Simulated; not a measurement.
# CuF2 (C2/m): settings compared

The runs below take CuF2 through single point, with PBEsol+U, LDA+U.

All numbers are computed with an electronic-structure code; they aren't measurements. Logs are shortened: lines on timing, memory, paths and dates and some standing lists are left out, and cuts for length are marked.

### Step 1. The cell of the first run

It takes space group C2/m (No. 12, monoclinic). Conventional cell: a = 5.188 Å, b = 3.180 Å, c = 3.658 Å, α = 90.00°, β = 90.04°, γ = 90.00°. Cu (site symmetry 2/m) is surrounded by 6 F at 1.93 to 2.14 Å. F (site symmetry m) is surrounded by 3 Cu at 1.93 to 2.14 Å.

The cell comes from a database or a generator and needn't be the stable form of this composition.

### Step 2. Single point, PBEsol+U, collinear spin, antiferromagnetic start (another cell of the same crystal, with 6 atoms)

Input file input.yaml:

```yaml
crystal:
  lattice:
    - [5.18789168, 0.0, 0.0]
    - [0.0, 3.1802808, 0.0]
    - [-0.00255377, 0.0, 3.65800758]
  atoms:
    - { symbol: Cu, position: [0.0, 0.0, 0.0], spin: 0.6 }
    - { symbol: Cu, position: [0.5, 0.5, 0.0], spin: -0.6 }
    - { symbol: F, position: [0.6879, 0.0, 0.2889] }
    - { symbol: F, position: [0.1879, 0.5, 0.2889] }
    - { symbol: F, position: [0.3121, 0.0, 0.7111] }
    - { symbol: F, position: [0.8121, 0.5, 0.7111] }
hamiltonian:
  xc: pbesol
  pseudopotentials: { kind: paw }
  hubbard: { sites: [{ species: Cu, l: d, u_eff: 8.0 }] }
magnetization:
  spin_polarized: true
kpoints:
  mp_grid: { grid: [4, 6, 5] }
scf:
  occupations: { method: gaussian, width: 0.05 }
output:
  forces: true
  stress: true
  eigenvalues: true
```

Potentials or basis: built-in PAW.

Started as:

```
$ dft run input.yaml --threads 2 --pin off --max-ram 5632MiB --backend cpu --events-out ev --progress --plain --runs-dir out
```

Standard output:

```text
Warning: RAYON_NUM_THREADS=2 ignored (pool sized by the plan → 2); use --threads N
Cu: projections on atomic orbitals take those of the free atom [Ne] 3s2 3p6 3d10 4s1, of charge +0.00 (hamiltonian.pseudopotentials.projection_atoms); the dataset's partial waves leave at most 2.0e-6 of an orbital's norm unspanned inside its sphere
F: projections on atomic orbitals take those of the free atom [He] 2s2 2p5, of charge +0.00 (hamiltonian.pseudopotentials.projection_atoms); the dataset's partial waves leave at most 1.6e-8 of an orbital's norm unspanned inside its sphere
Engine: dft, aarch64-unknown-linux-gnu
Pseudopotentials: kind: paw
Pseudopotential: Cu, paw, valence charge 19, recommended cutoff 420 eV (normal), Cu.paw
Pseudopotential: F, paw, valence charge 7, recommended cutoff 420 eV (normal), F.paw
Functional definition: PBEsol
  exchange = pbesol_x
  correlation = pbesol_c
Crystal: 6 atoms, lattice volume = 60.353 Å³
Basis set: ecut = 420 eV, 1159 PW (Γ), exchange–correlation on 72×48×50 points (8 copies of the dense FFT grid, shifted against one another)
Bands: 41, of which v1, the nominal top of the filled ones, is band 33 counted from 1 (32 counted from 0)
Symmetry: 4 space group operations
Space group: P2/m (ITA 10), of the structure as read, at distance tolerance 3.9e-5 Å
Magnetic group: BNS 10.49 (UNI 56), of the structure as read, at distance tolerance 3.9e-5 Å
k-points: 44 of 120
Non-local potential: Cu, projectors of the file, l = 0: 3, l = 1: 2, l = 2: 3, l = 3: 1
Non-local potential: F, projectors of the file, l = 0: 2, l = 1: 2, l = 2: 1
PAW form: soft (Blöchl's): semilocal exchange-correlation on the pseudo side does not see the compensation charge
PAW frozen core: Cu, regenerated for the run's functional, and the local potential with it (the file was generated under x = pbe(κ = 0.804, μ = 0.2195149727645171), c = pbe(β = 0.06672455060314922))
PAW frozen core: F, regenerated for the run's functional, and the local potential with it (the file was generated under x = pbe(κ = 0.804, μ = 0.2195149727645171), c = pbe(β = 0.06672455060314922))
PAW one-centre angular grid: Cu, 590 points (default); XC on 64 Gauss nodes
PAW one-centre angular grid: F, 110 points (default); XC on 64 Gauss nodes
Initial density: superposition of atomic densities (chi_scale 0.1, normalization cell, long waves kept (reshape's long-wave potential 0.07 eV rms))
Starting moments: Σ|m| = 1.2 μB on 2 of 6 sites
Starting magnetic order: antiferromagnet; a translation exchanges its spin sublattices: spin-degenerate at every k-point
Initial wavefunctions: pseudopotential atomic-orbital guess
Functional: x = pbesol(κ = 0.804, μ = 0.12345679012345678), c = pbesol(β = 0.046)
SCF iter   1: F=—  HF=-16385.641312 eV  |F-HF|=—  |Δ(HF+E_count)|=         —  Δρ=1.70e-1 (↑1.70e-1 ↓1.70e-1)  dr2=5.23e1  dr2_m=1.57e0  M=0.000 μB ∫|m|=0.062 μB  β_m=0.30  ethr=3.10e-3  ⟨swp⟩=5.5  Hψ=6522  notcnv=0
preconditioner: auto → Kerker (q_TF=auto, 2.769 Å⁻¹)  [metal: Δε(μ)=0.003 eV  Ē_g=17.625 eV  σ=0.050 eV  W_gap=0.03  n_scr=20 (ndim 8)  ℏωp=33.8 eV  f_vac=0.016  D(μ)=5.44/eV (n_scr^D=62)]
spin=Collinear: Kerker preconditioning applied to the charge; magnetization (m = ρ↑ − ρ↓) channel mixes plain (no charge-response kernel on spin).
SCF iter   2: F=—  HF=-16374.045475 eV  |F-HF|=—  |Δ(HF+E_count)|=    1.16e1  Δρ=7.40e-2 (↑7.40e-2 ↓7.40e-2)  dr2=1.25e1  dr2_m=6.35e-1  M=0.000 μB ∫|m|=0.232 μB  β_m=0.30  ethr=3.10e-3  ⟨swp⟩=3.1  Hψ=4103  notcnv=0  defer=99
SCF iter   3: F=—  HF=-16371.287937 eV  |F-HF|=—  |Δ(HF+E_count)|=    2.76e0  Δρ=3.90e-2 (↑3.90e-2 ↓3.90e-2)  dr2=1.25e0  dr2_m=7.22e-2  M=0.000 μB ∫|m|=0.672 μB  β_m=0.30  ethr=3.10e-3  ⟨swp⟩=3.1  Hψ=3403  notcnv=0  defer=98
SCF iter   4: F=—  HF=-16372.482389 eV  |F-HF|=—  |Δ(HF+E_count)|=    1.19e0  Δρ=5.20e-2 (↑5.20e-2 ↓5.20e-2)  dr2=5.15e0  dr2_m=1.16e-1  M=0.000 μB ∫|m|=0.545 μB  β_m=0.30  ethr=1.90e-3  ⟨swp⟩=2.8  Hψ=3919  notcnv=0  defer=94
SCF iter   5: F=—  HF=-16371.654408 eV  |F-HF|=—  |Δ(HF+E_count)|=   8.28e-1  Δρ=3.70e-2 (↑3.70e-2 ↓3.70e-2)  dr2=7.51e-1  dr2_m=5.20e-1  M=0.000 μB ∫|m|=1.368 μB  β_m=1.00  ethr=1.90e-3  ⟨swp⟩=3.1  Hψ=3396  notcnv=0  defer=95
SCF iter   6: F=—  HF=-16372.196692 eV  |F-HF|=—  |Δ(HF+E_count)|=   5.42e-1  Δρ=3.57e-2 (↑3.57e-2 ↓3.57e-2)  dr2=1.66e0  dr2_m=1.66e-1  M=0.000 μB ∫|m|=1.694 μB  β_m=1.00  ethr=1.14e-3  ⟨swp⟩=2.0  Hψ=2403  notcnv=0  defer=95
SCF iter   7: F=—  HF=-16372.415151 eV  |F-HF|=—  |Δ(HF+E_count)|=   2.18e-1  Δρ=8.60e-3 (↑8.60e-3 ↓8.60e-3)  dr2=7.20e-2  dr2_m=3.18e-3  M=0.000 μB ∫|m|=1.679 μB  β_m=0.30  ethr=1.14e-3  ⟨swp⟩=2.9  Hψ=2959  notcnv=0  defer=95
[... 20 lines left out ...]
SCF 1 converged in 25 iterations: F = -16373.581892 eV  dr2 = 4.98e-8
Symmetry: 2 space group operations
k-points: 62 of 120
Initial density: read from a saved state, or passed on in memory by an earlier SCF of this step, an earlier step, the calling program or the single point that the run made first
Starting moments: Σ|m| = 1.2 μB on 2 of 6 sites; this step starts from the density that it was given
Initial wavefunctions: those read from a saved state, or passed on in memory by an earlier step or the calling program
the translation (0.5, 0.5, 0) carries every atom to within crystal.symmetry.tolerance of an atom of its element with the starting moment reversed, but both spin channels are solved: the run starts from a saved state that isn't shown to keep it, or this solve from the single point that its walk made first
iter 1 solved again at ethr=7.55e-11 eV; its pass at ethr=1.52e-6 eV (dr2=4.98e-8 eV) is discarded
SCF iter   1: F=—  HF=-16373.581892 eV  |F-HF|=—  |Δ(HF+E_count)|=         —  Δρ=6.06e-6 (↑6.06e-6 ↓6.06e-6)  dr2=4.98e-8  dr2_m=4.90e-9  M=0.000 μB ∫|m|=1.891 μB  ethr=7.55e-11  ⟨swp⟩=1.0  Hψ=21662  notcnv=0
preconditioner: auto → Resta (q_TF=auto, 2.769 Å⁻¹)  ε∞=5.0  [insulator: Δε(μ)=2.587 eV  Ē_g=16.891 eV  σ=0.050 eV  W_gap=1.00  n_scr=20 (ndim 8)  ℏωp=33.8 eV  f_vac=0.054  D(μ)=0.00/eV (n_scr^D=0)  ε∞_Penn≈5.0]
spin=Collinear: Resta preconditioning applied to the charge; magnetization (m = ρ↑ − ρ↓) channel mixes plain (no charge-response kernel on spin).
SCF iter   2: F=—  HF=-16373.581892 eV  |F-HF|=—  |Δ(HF+E_count)|=   4.64e-7  Δρ=1.57e-5 (↑1.57e-5 ↓1.57e-5)  dr2=2.20e-7  dr2_m=1.38e-8  M=0.000 μB ∫|m|=1.891 μB  ethr=1.52e-6  ⟨swp⟩=1.0  Hψ=14596  notcnv=0
SCF iter   3: F=-16373.581892 eV  HF=-16373.581893 eV  |F-HF|=1.68e-8  |Δ(HF+E_count)|=   6.87e-7  Δρ=4.01e-6 (↑4.01e-6 ↓4.01e-6)  dr2=2.10e-8  dr2_m=1.11e-9  M=0.000 μB ∫|m|=1.891 μB  ethr=1.52e-10  ⟨swp⟩=1.0  Hψ=10774  notcnv=0
SCF converged after 25 iterations
Magnetization: 0.0000 μB (33.0000 up, 33.0000 down)
Absolute magnetization: 1.8891 μB (∫|ρ↑−ρ↓|, with the PAW one-centre terms)
Spin contamination: 0.9990 ħ² per cell (⟨S²⟩ above its minimum at these occupations)
Per-site moments (μB) at R_I (Å): [(0.7988686847791139, 0.7978255574339865), (-0.7988686847791139, 0.7978255574339865), (0.018117675182851532, 0.7978255574339865), (-0.018117675182851532, 0.7978255574339865), (0.018117675182851324, 0.7978255574339866), (-0.01811767518285137, 0.7978255574339866)]
Free energy (F): -16373.581892 eV
Harris-Foulkes:  -16373.581892 eV  (|F-HF|=2.26e-8)
Internal energy: -16373.581892 eV  (E = F + TS)
E sigma→0 (E₀):  -16373.581892 eV
Fermi energy:    7.820458 eV
--- Per-component energies (eV) ---
  E_band       = -1158.908885
  E_kinetic    = 1411.412504
  E_local      = -11605.229537  (includes V_loc(G=0)·N_el)
  E_nonlocal   = 1074.774646
  E_hartree    = 4902.180573
  E_xc         = -487.124544
  E_vxc        = -629.351240  (∫ρ·V_xc dr)
  E_hubbard    = 1.483248  (on-site DFT+U / exact-exchange correction)
  E_vhub       = -70.444044  (the Hubbard potential's part of the band-sum identity)
  E_paw        = -4018.517478  (= ΣΔE_a)
  E_vpaw       = -1144.449047  (= ΣTr[D̂ρ^β])
  E_aug_tail   = 0.008770  (compensation charges beyond the density's cutoff)
  E_ewald      = -7653.152249
  E_core_change = 0.582175  (= ΣΔE_core)
  E_smearing   = -0.000000  (= −TS)
  E_closure    = 0.000000  (closes the sum)
  Σ components = -16373.581892   (vs F -16373.581892, Δ=0.00e0)
--- Forces (eV/Å), atoms counted from 1 ---
  atom   1  Cu    -0.00000000     0.00000000     0.00000000
  atom   2  Cu     0.00000000     0.00000000    -0.00000000
  atom   3  F     -0.02737844    -0.00000000    -1.77776359
  atom   4  F     -0.02737844    -0.00000000    -1.77776359
  atom   5  F      0.02737844     0.00000000     1.77776359
  atom   6  F      0.02737844     0.00000000     1.77776359
  max |Σ_I F_I| component: 2.22e-16 eV/Å
--- Stress (GPa, compression-positive) ---
       -3.484694      -0.000000       3.429743
       -0.000000       6.809013      -0.000000
        3.429389      -0.000000       4.208206
  P = ⅓ Tr σ = 2.5108 GPa (25.108 kbar)
--- Band table (eV; the first three rows and the last of 88) ---
  k-point 0 ↑: bands = ["-105.2350", "-104.1686", "-63.9180", "-62.1987", "-62.1970", "-62.0270", "-61.4663", "-61.3857", "-15.2375", "-14.5255", "-13.8685", "-13.5688", "-0.8770", "-0.1461", "0.1695", "0.2246", "0.8763", "1.2731", "1.4976", "1.6255", "1.6475", "2.6004", "3.3073", "3.6128", "3.7837", "3.9753", "4.5014", "4.7894", "5.4927", "5.5254", "5.8507", "5.9934", "6.4565", "9.2462", "10.8127", "16.1175", "16.7567", "17.4572", "20.9536", "22.6021", "22.7816"]
  k-point 1 ↑: bands = ["-105.2351", "-104.1686", "-63.9181", "-62.1988", "-62.1970", "-62.0271", "-61.4663", "-61.3859", "-15.0996", "-14.4914", "-13.8967", "-13.7377", "-0.8281", "0.0110", "0.2164", "0.2199", "0.7818", "1.2927", "1.4881", "1.5765", "1.6335", "2.4631", "3.6627", "3.6981", "3.7365", "3.9428", "4.5615", "4.7233", "4.9463", "5.3798", "5.9080", "6.0202", "6.2075", "9.3191", "11.5990", "16.1024", "16.9638", "17.0331", "20.3928", "21.9815", "22.7333"]
  k-point 2 ↑: bands = ["-105.2353", "-104.1688", "-63.9181", "-62.1989", "-62.1970", "-62.0272", "-61.4663", "-61.3860", "-14.7496", "-14.4282", "-14.1317", "-13.9529", "-0.7795", "0.1739", "0.2954", "0.3943", "0.6429", "1.3993", "1.4642", "1.5403", "1.6695", "2.0694", "3.5225", "3.8261", "4.2099", "4.3813", "4.4059", "4.5674", "4.6038", "4.8791", "5.5484", "5.7557", "6.3538", "9.3838", "13.1863", "15.6480", "16.1004", "17.2812", "19.7650", "22.4304", "22.7387"]
  k-point 43 ↓: bands = ["-105.2360", "-104.1686", "-63.9179", "-62.2022", "-62.1967", "-62.0269", "-61.4697", "-61.3856", "-14.4857", "-14.3360", "-14.1241", "-14.0827", "-0.8964", "-0.3967", "-0.2582", "0.9478", "0.9707", "1.5589", "1.5986", "1.8588", "1.8692", "2.1811", "2.2523", "3.0415", "3.2439", "4.1659", "4.2189", "4.4840", "5.2589", "5.4537", "5.7112", "6.1210", "6.2855", "9.4062", "15.7521", "15.9337", "16.7312", "16.7401", "18.9504", "18.9792", "22.5540"]
Occupation matrices written to <dir>
```

Wall time 37 s (2 threads of Arm Neoverse V2, shared host); peak memory 1 GiB.

What came out:

| Property | Result |
| --- | --- |
| Free energy | -16373.5819 eV |
| Pressure | 2.5 GPa |
| Largest force | 1.778 eV/Å |
| Band gap on the k mesh | 2.59 eV |
| Net moment | 0.00 μB per cell |
| Absolute moment | 1.89 μB per cell |
| Site moments | Cu +0.80, -0.80; F +0.02, -0.02 μB |

Forces on the atoms (eV/Å):
```
Cu   0.000  0.000  0.000
Cu   0.000  0.000  0.000
F   -0.027  0.000 -1.778
F   -0.027  0.000 -1.778
F    0.027  0.000  1.778
F    0.027  0.000  1.778
```

Stress tensor (GPa, compression positive):
```
-3.48  0.00  3.43
 0.00  6.81  0.00
 3.43  0.00  4.21
```

Levels at points of the mesh, in eV from the valence-band top:
Spin up:
```tsv
k point	band 30	band 31	band 32	band 33	band 34	band 35	band 36	band 37
(0.00, 0.00, 0.00)	-1.00	-0.68	-0.53	-0.07	2.72	4.29	9.59	10.23
(0.00, -0.50, 0.00)	-1.73	-1.67	-0.77	-0.66	2.73	8.45	8.57	11.45
(-0.50, 0.00, 0.00)	-0.98	-0.40	-0.29	-0.26	2.78	6.47	6.67	12.56
(-0.50, -0.50, 0.00)	-2.32	-1.05	-0.54	-0.17	2.99	9.03	9.20	10.04
```
Spin down:
| k point | band 29 | band 30 | band 31 | band 32 | band 33 | band 34 | band 35 | band 36 | band 37 | band 38 |
| --- | --- | --- | --- | --- | --- | --- | --- | --- | --- | --- |
| (0.00, 0.00, 0.00) | -1.03 | -1.00 | -0.68 | -0.53 | -0.07 | 2.72 | 4.29 | 9.59 | 10.23 | 10.93 |
| (0.00, -0.50, 0.00) | -1.84 | -1.73 | -1.67 | -0.77 | -0.66 | 2.73 | 8.45 | 8.57 | 11.45 | 11.48 |
| (-0.50, 0.00, 0.00) | -1.78 | -0.98 | -0.40 | -0.29 | -0.26 | 2.78 | 6.47 | 6.67 | 12.56 | 12.57 |
| (-0.50, -0.50, 0.00) | -2.33 | -2.32 | -1.05 | -0.54 | -0.17 | 2.99 | 9.03 | 9.20 | 10.04 | 10.06 |

Eigenvalues of the final occupation matrices:
| site | spin | trace | eigenvalues |
| --- | --- | --- | --- |
| site 1 | 1 | 4.98 | 0.99 1.00 1.00 1.00 1.00 |
| site 1 | 2 | 4.19 | 0.20 1.00 1.00 1.00 1.00 |
| site 2 | 1 | 4.19 | 0.20 1.00 1.00 1.00 1.00 |
| site 2 | 2 | 4.98 | 0.99 1.00 1.00 1.00 1.00 |

Caveat: the magnetic or orbital state may not be the lowest; odd divisions of the mesh miss points on the zone boundary, where band edges often lie, so the gap on the mesh can be too wide; the pressure holds a Pulay correction of +1.0 GPa for the finite cutoff; the PAW data sets come from PBE, with cores solved anew for the run's functional, which leaves a small shift of forces and pressure; forces of over 1 eV/Å show positions far from the minimum, so gaps and moduli don't describe the material at rest.

### Step 3. Single point, PBEsol+U, collinear spin, antiferromagnetic start (another cell of the same crystal, with 6 atoms)

Changes to input.yaml since step 2:

```diff
@@ -15,3 +15,3 @@
   pseudopotentials: { kind: paw }
-  hubbard: { sites: [{ species: Cu, l: d, u_eff: 8.0 }] }
+  hubbard: { sites: [{ species: Cu, l: d, u_eff: 2.0 }] }
 magnetization:
```

Potentials or basis: built-in PAW.

Started as:

```
$ dft run input.yaml --threads 2 --pin off --max-ram 5632MiB --backend cpu --events-out ev --progress --plain --runs-dir out
```

Run time: 6.5 s. Hardware: 2 threads of Arm Neoverse V2, shared host; peak memory 0.49 GiB.

It converged, with:

- Free energy: -16374.8730 eV
- Pressure: 2.4 GPa
- Largest force: 1.750 eV/Å
- Band gap on the k mesh: 0.59 eV
- Net moment: 0.00 μB per cell
- Absolute moment: 1.81 μB per cell
- Site moments: Cu +0.71, -0.71; F +0.03, -0.03 μB

Forces on the atoms (eV/Å):
```
Cu   0.000  0.000  0.000
Cu   0.000  0.000  0.000
F    0.069  0.000 -1.748
F    0.069  0.000 -1.748
F   -0.069  0.000  1.748
F   -0.069  0.000  1.748
```

Stress tensor (GPa, compression positive):
```
-4.21  0.00  4.72
 0.00  7.64  0.00
 4.72  0.00  3.86
```

Levels at points of the mesh, in eV from the valence-band top:
Spin up:
```tsv
k point	band 31	band 32	band 33	band 34	band 35	band 36
(0.00, 0.00, 0.00)	-1.02	-0.60	-0.02	0.84	3.42	8.77
(0.00, -0.50, 0.00)	-1.49	-0.76	-0.40	0.71	7.62	7.71
(-0.50, 0.00, 0.00)	-0.75	-0.52	-0.18	0.93	5.62	5.77
(-0.50, -0.50, 0.00)	-1.05	-0.58	-0.15	1.10	8.22	8.37
```
Spin down:
```csv
k point,band 29,band 30,band 31,band 32,band 33,band 34,band 35,band 36,band 37,band 38
"(0.00, 0.00, 0.00)",-1.60,-1.51,-1.02,-0.60,-0.02,0.84,3.42,8.77,9.37,10.10
"(0.00, -0.50, 0.00)",-1.67,-1.52,-1.49,-0.76,-0.40,0.71,7.62,7.71,10.62,10.65
"(-0.50, 0.00, 0.00)",-1.66,-1.63,-0.75,-0.52,-0.18,0.93,5.62,5.77,11.75,11.76
"(-0.50, -0.50, 0.00)",-1.94,-1.50,-1.05,-0.58,-0.15,1.10,8.22,8.37,9.17,9.18
```

Eigenvalues of the final occupation matrices:
| site | spin | trace | eigenvalues |
| --- | --- | --- | --- |
| site 1 | 1 | 4.98 | 0.99 0.99 1.00 1.00 1.00 |
| site 1 | 2 | 4.29 | 0.30 1.00 1.00 1.00 1.00 |
| site 2 | 1 | 4.29 | 0.30 1.00 1.00 1.00 1.00 |
| site 2 | 2 | 4.98 | 0.99 0.99 1.00 1.00 1.00 |

Caveat: the magnetic or orbital state may not be the lowest; odd divisions of the mesh miss points on the zone boundary, where band edges often lie, so the gap on the mesh can be too wide; the pressure holds a Pulay correction of +1.0 GPa for the finite cutoff; the PAW data sets come from PBE, with cores solved anew for the run's functional, which leaves a small shift of forces and pressure; forces of over 1 eV/Å show positions far from the minimum, so gaps and moduli don't describe the material at rest. The state reached can hang on the start; a lower one may exist.

(Continued in part 2 of 2.)
